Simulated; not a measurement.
## A sheet of TaO₂ under strain

A free-standing layer, 3 atoms in a cell of 2.966 × 2.966 Å at 120° (1H type), 2.37 Å between its outer nuclei, built from a prototype, its stability not tested in these runs. The program: PBE+D3(BJ), PAW, 420 eV, 18×18×1 mesh. It is strained by x per cent equally along both axes, atoms relaxed; y is the tensile stress along x per length. The small cell can't ripple, as a free sheet would under compression.

```
x (%) y (N/m) vacuum level over E_F (eV)
 -4.0   -13.42                        7.04
 -2.0    -6.22                        6.92
  0.0     0.00                        6.80
  2.0     5.52                        6.70
  4.0    10.29                        6.63
  7.0        ?                           ?
```

Q: Fit y = c1 x + c2 x² to the other rows, give the stiffness, and predict the missing row.

A: Least squares on the rows shown. y = 2.9580 x − 0.097206 x². The stiffness C11 + C12 is 100 c1 = 296 N/m, and the parabola would peak at x = 15 %, far outside the rows, so that is no strength. At x = 7.0 the fit asked for gives 15.94 N/m. The run gave 16.05 N/m, so the fit is 0.11 N/m too low, a small miss on the scale of the series. The form still works here, 38 % of the fitted range beyond its end.

In the withheld run the vacuum level lies 6.55 eV over E_F. Spin polarisation was left out, and a magnetic state may lie lower. Spin–orbit coupling is left out, which can shift energies with elements as heavy as these.

Wall time of the runs with 3 atoms in the input, where recorded: PBE+D3(BJ) cell relaxation, 25 s on one thread of Intel Xeon Platinum 8559C (Emerald Rapids); PBE+D3(BJ) relaxation (5 runs), 57 to 81 s each on one thread of Arm Neoverse V2. The times give a sense of scale, and aren't a controlled comparison. The hosts were shared, and the program was a development build.
